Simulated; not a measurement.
Computed with an electronic-structure code, DFT PBE, scalar-relativistic, plane waves, PAW. Settings: cutoff 420 eV, Γ-centred meshes spaced at most about 0.3 Å⁻¹, and about 0.25 Å⁻¹ or finer for metals (2π included), Gaussian smearing. No spin polarisation.

Temperature and zero-point effects are left out.

**Question.** Order these relaxed structures of BiP₂ by energy, lowest first, with the energy over the lowest of them.
A.

```cif
data_structure
_symmetry_space_group_name_H-M 'R-3m:H'
_symmetry_Int_Tables_number 166
_cell_length_a 4.4630
_cell_length_b 4.4630
_cell_length_c 14.3173
_cell_angle_alpha 90.000
_cell_angle_beta 90.000
_cell_angle_gamma 120.000
_cell_volume 246.97
loop_
_atom_site_label
_atom_site_type_symbol
_atom_site_symmetry_multiplicity
_atom_site_Wyckoff_symbol
_atom_site_fract_x
_atom_site_fract_y
_atom_site_fract_z
_atom_site_occupancy
Bi1 Bi 3 a 0.00000 0.00000 0.00000 1
P1 P 6 c 0.33333 0.66667 0.09341 1
```

B.

```cif
data_structure
_symmetry_space_group_name_H-M 'Fm-3m'
_symmetry_Int_Tables_number 225
_cell_length_a 6.7252
_cell_length_b 6.7252
_cell_length_c 6.7252
_cell_angle_alpha 90.000
_cell_angle_beta 90.000
_cell_angle_gamma 90.000
_cell_volume 304.17
loop_
_atom_site_label
_atom_site_type_symbol
_atom_site_symmetry_multiplicity
_atom_site_Wyckoff_symbol
_atom_site_fract_x
_atom_site_fract_y
_atom_site_fract_z
_atom_site_occupancy
Bi1 Bi 4 a 0.00000 0.00000 0.00000 1
P1 P 8 c 0.25000 0.75000 0.75000 1
```

C.

```cif
data_structure
_symmetry_space_group_name_H-M 'Pmma'
_symmetry_Int_Tables_number 51
_cell_length_a 4.9525
_cell_length_b 5.4568
_cell_length_c 6.8491
_cell_angle_alpha 90.000
_cell_angle_beta 90.000
_cell_angle_gamma 90.000
_cell_volume 185.10
loop_
_atom_site_label
_atom_site_type_symbol
_atom_site_symmetry_multiplicity
_atom_site_Wyckoff_symbol
_atom_site_fract_x
_atom_site_fract_y
_atom_site_fract_z
_atom_site_occupancy
Bi1 Bi 2 e 0.75000 0.00000 0.34904 1
P1 P 4 k 0.75000 0.30148 0.02721 1
```

**Answer.** A (0 meV/atom), C (84 meV/atom), B (567 meV/atom). Forms: A R-3m; C Pmma; B fluorite type, Fm-3m. Counting P atoms around Bi (those within 1.25 times the shortest such distance or 1.15 times the sum of covalent radii): A has Bi 6; C has Bi 2; B has Bi 8. A holds P–P pairs (shortest 2.10 Å); C holds P–P pairs (shortest 2.17 Å) (bonds between like non-metal atoms; other contacts aren't counted). All come from invented guesses. Even the lowest of the cells shown lies +0.22 eV/atom against the elements.

These runs have no spin–orbit coupling, which can matter for Bi. In R-3m, Fm-3m an odd number of electrons in the primitive cell allows no gap without spin; a larger cell or a magnetic state could open one. Cells relaxed within their symmetry can be saddle points. Some candidate types were left out of the draw beforehand, so a known form may be missing.
